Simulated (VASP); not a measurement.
# CuF2 (P-3m1) in VASP: further runs, part 2 of 2

VASP 6.6.1. The steps go on from the part before.

## (3) Relaxation of cell and atoms, PBE

Input file INCAR:

```
PREC = Accurate
ENCUT = 900
EDIFF = 1E-7
ISMEAR = -1
SIGMA = 0.05
LREAL = F
LASPH = T
NELM = 100
ALGO = Fast
ISIF = 3
LWAVE = F
LCHARG = F
GGA = PE
IBRION = 2
NSW = 60
EDIFFG = -0.005
```

Input file KPOINTS:

```
regular mesh
0
Gamma
  10 10 6
```

Input file POSCAR:

```
CuF2
1.0
    2.9366921300      0.0000000000      0.0000000000
   -1.4683460700      2.5432499900      0.0000000000
    0.0000000000      0.0000000000      4.7374939100
Cu F
1 2
Direct
    0.0000000000      0.0000000000      0.0000000000
    0.3333333333      0.6666666667      0.2520000000
    0.6666666667      0.3333333333      0.7480000000
```

Potentials or basis: VASP PAW PBE potentials, release 64 (Cu, F).

Run with:

```
cat potpaw_PBE.64/Cu/POTCAR potpaw_PBE.64/F/POTCAR > POTCAR
mpirun -np 1 vasp_std > vasp.out
```

Run time: 37 min. Hardware: 1 thread of Intel Xeon Platinum 8375C at 2.90GHz (Ice Lake), shared host; peak memory 0.27 GiB.

It converged, with:

```
Free energy                            : -11.4297 eV
Relaxed volume                         : 14.27 Å³/atom
Relaxed cell                           : a = 3.195 Å, b = 3.195 Å, c = 4.842 Å, α = 90.00°, β = 90.00°, γ = 120.00°
Space group after relaxing (to 0.05 Å) : P-3m1 (No. 164)
Energy gained by relaxing              : 134.5 meV/atom
Ionic steps                            : 30
Pressure after relaxing                : 0.0 GPa
Band gap on the k mesh                 : none (metal or under the smearing width)
```

Step by step:
| step | energy change (eV) | largest force (eV/Å) | pressure (GPa) | volume (Å³) |
| --- | --- | --- | --- | --- |
| 1 | 0.0000 | 0.8733 | 1.97 | 35.38 |
| 2 | -0.1567 | 0.7384 | 1.86 | 36.11 |
| 3 | -0.3826 | 0.1469 | -0.17 | 38.00 |
| 4 | -0.3827 | 0.1288 | -0.29 | 38.05 |
| 5 | -0.3850 | 0.0011 | 1.07 | 37.87 |
| 6 | -0.3850 | 0.0086 | 1.01 | 37.88 |
| 7 | -0.3873 | 0.0027 | 0.89 | 38.14 |
| 8 | -0.3929 | 0.0156 | 0.69 | 38.92 |
| 9 | -0.3992 | 0.0526 | 0.29 | 40.49 |
| 10 | -0.3983 | 0.1403 | 0.03 | 43.65 |
| 11 | -0.4007 | 0.0804 | -0.96 | 44.88 |
| 12 | -0.4017 | 0.0039 | -0.64 | 44.45 |
| 13 | -0.3942 | 0.1384 | 2.08 | 43.55 |
| 14 | -0.4024 | 0.0267 | 0.00 | 44.25 |
| 15 | -0.4026 | 0.0006 | -0.10 | 44.21 |
| 16 | -0.4026 | 0.0012 | -0.11 | 44.21 |
| 17 | -0.4026 | 0.0079 | 0.03 | 44.04 |
| 18 | -0.4026 | 0.0107 | 0.11 | 43.98 |
| 19 | -0.4026 | 0.0101 | 0.05 | 44.01 |
| 20 | -0.4027 | 0.0081 | 0.11 | 43.96 |
| 21 | -0.4028 | 0.0053 | 0.09 | 43.85 |
| 22 | -0.4029 | 0.0000 | 0.11 | 43.63 |
| 23 | -0.4031 | 0.0095 | 0.06 | 43.20 |
| 24 | -0.4030 | 0.0279 | 0.13 | 42.35 |
| 25 | -0.4032 | 0.0181 | 0.19 | 42.77 |
| 26 | -0.4032 | 0.0126 | 0.09 | 42.99 |
| 27 | -0.4034 | 0.0259 | -0.19 | 42.95 |
| 28 | -0.4034 | 0.0253 | -0.15 | 42.96 |
| 29 | -0.4034 | 0.0184 | 0.08 | 42.73 |
| 30 | -0.4035 | 0.0014 | -0.02 | 42.82 |

Final structure:
```xyz
3
Lattice="3.1953 0.0000 0.0000 -1.5977 2.7672 0.0000 0.0000 0.0000 4.8425" Properties=species:S:1:pos:R:3 pbc="T T T"
Cu    0.0000    0.0000    0.0000
F     0.0000    1.8448    0.9168
F     1.5977    0.9224    3.9257
```

Levels at points of the mesh, in eV from the Fermi level:
```tsv
k point	band 10	band 11	band 12	band 13	band 14	band 15
(0.00, 0.00, 0.00)	-1.55	-0.93	0.17	0.17	3.46	8.50
(0.50, 0.00, 0.00)	-1.41	-1.30	-0.45	0.07	8.10	9.40
(0.00, 0.00, 0.50)	-1.56	-0.92	0.18	0.18	4.71	6.43
(0.50, 0.00, 0.50)	-1.40	-1.30	-0.48	0.06	8.31	9.35
```

Caveat: the volume moved by over 15 % at a fixed basis, so the end points are rough; an odd number of electrons without spin polarisation forces a metal; a magnetic or distorted state may lie lower; the run has no spin polarisation; semilocal functionals often make such compounds metallic where correlation or magnetic order opens a gap, which also shifts bond lengths. With open d or f shells a metallic result of PBE can be an artefact of self-interaction; +U or a hybrid may open a gap.

## (4) Relaxation of cell and atoms, PBE

INCAR is that of step 3.

KPOINTS is that of step 3.

POSCAR is that of step 3.

Potentials or basis: VASP PAW PBE potentials, release 64 (Cu_pv, F).

Run with:

```
cat potpaw_PBE.64/Cu_pv/POTCAR potpaw_PBE.64/F/POTCAR > POTCAR
mpirun -np 1 vasp_std > vasp.out
```

Run time: 30 min. Hardware: 1 thread of Intel Xeon Platinum 8375C at 2.90GHz (Ice Lake), shared host; peak memory 0.28 GiB.

It converged, with:

```yaml
Free_energy: -11.4476 eV
Relaxed_volume: 14.11 Å³/atom
Relaxed_cell: a = 3.193 Å, b = 3.193 Å, c = 4.795 Å, α = 90.00°, β = 90.00°, γ = 120.00°
Space_group_after_relaxing_to_0.05_Å: P-3m1 (No. 164)
Energy_gained_by_relaxing: 134.3 meV/atom
Ionic_steps: 18
Pressure_after_relaxing: 0.0 GPa
Largest_force_after_relaxing: 0.003 eV/Å
Band_gap_on_the_k_mesh: none (metal or under the smearing width)
```

Forces in eV/Å, atoms in the order of the input:
```
Cu   0.000  0.000  0.000
F    0.000  0.000  0.003
F    0.000  0.000 -0.003
```

Step by step:
| step | energy change (eV) | largest force (eV/Å) | pressure (GPa) | volume (Å³) |
| --- | --- | --- | --- | --- |
| 1 | 0.0000 | 0.8869 | 1.70 | 35.38 |
| 2 | -0.1569 | 0.7289 | 2.02 | 36.00 |
| 3 | -0.3835 | 0.0692 | 0.78 | 37.57 |
| 4 | -0.3836 | 0.0428 | 0.64 | 37.62 |
| 5 | -0.3861 | 0.0843 | -0.26 | 38.08 |
| 6 | -0.3864 | 0.0919 | -0.18 | 38.16 |
| 7 | -0.3869 | 0.1064 | -0.49 | 38.33 |
| 8 | -0.3884 | 0.0890 | -0.20 | 38.40 |
| 9 | -0.3922 | 0.0350 | 0.31 | 38.64 |
| 10 | -0.3954 | 0.0764 | 1.39 | 39.10 |
| 11 | -0.3962 | 0.0734 | 1.28 | 39.26 |
| 12 | -0.3984 | 0.0637 | 1.09 | 39.72 |
| 13 | -0.4013 | 0.0444 | 0.69 | 40.66 |
| 14 | -0.4029 | 0.0100 | 0.10 | 42.55 |
| 15 | -0.4030 | 0.0144 | 0.26 | 42.30 |
| 16 | -0.4030 | 0.0115 | 0.10 | 42.47 |
| 17 | -0.4030 | 0.0129 | 0.18 | 42.38 |
| 18 | -0.4030 | 0.0033 | 0.04 | 42.34 |

Final structure:
```
Cu F
1.0
     3.19324    0.00000    0.00000
    -1.59662    2.76543    0.00000
     0.00000    0.00000    4.79508
Cu F
1 2
Direct
  0.00000 0.00000 0.00000
  0.33333 0.66667 0.19091
  0.66667 0.33333 0.80909
```

Levels at points of the mesh, in eV from the Fermi level:
| k point | band 13 | band 14 | band 15 | band 16 | band 17 | band 18 |
| --- | --- | --- | --- | --- | --- | --- |
| (0.00, 0.00, 0.00) | -1.56 | -0.94 | 0.17 | 0.17 | 3.40 | 8.49 |
| (0.50, 0.00, 0.00) | -1.41 | -1.30 | -0.45 | 0.07 | 8.06 | 9.36 |
| (0.00, 0.00, 0.50) | -1.56 | -0.93 | 0.18 | 0.18 | 4.70 | 6.40 |
| (0.50, 0.00, 0.50) | -1.41 | -1.30 | -0.48 | 0.05 | 8.28 | 9.30 |

Caveat: the volume moved by over 15 % at a fixed basis, so the end points are rough; an odd number of electrons without spin polarisation forces a metal; a magnetic or distorted state may lie lower; the run has no spin polarisation; semilocal functionals often make such compounds metallic where correlation or magnetic order opens a gap, which also shifts bond lengths.
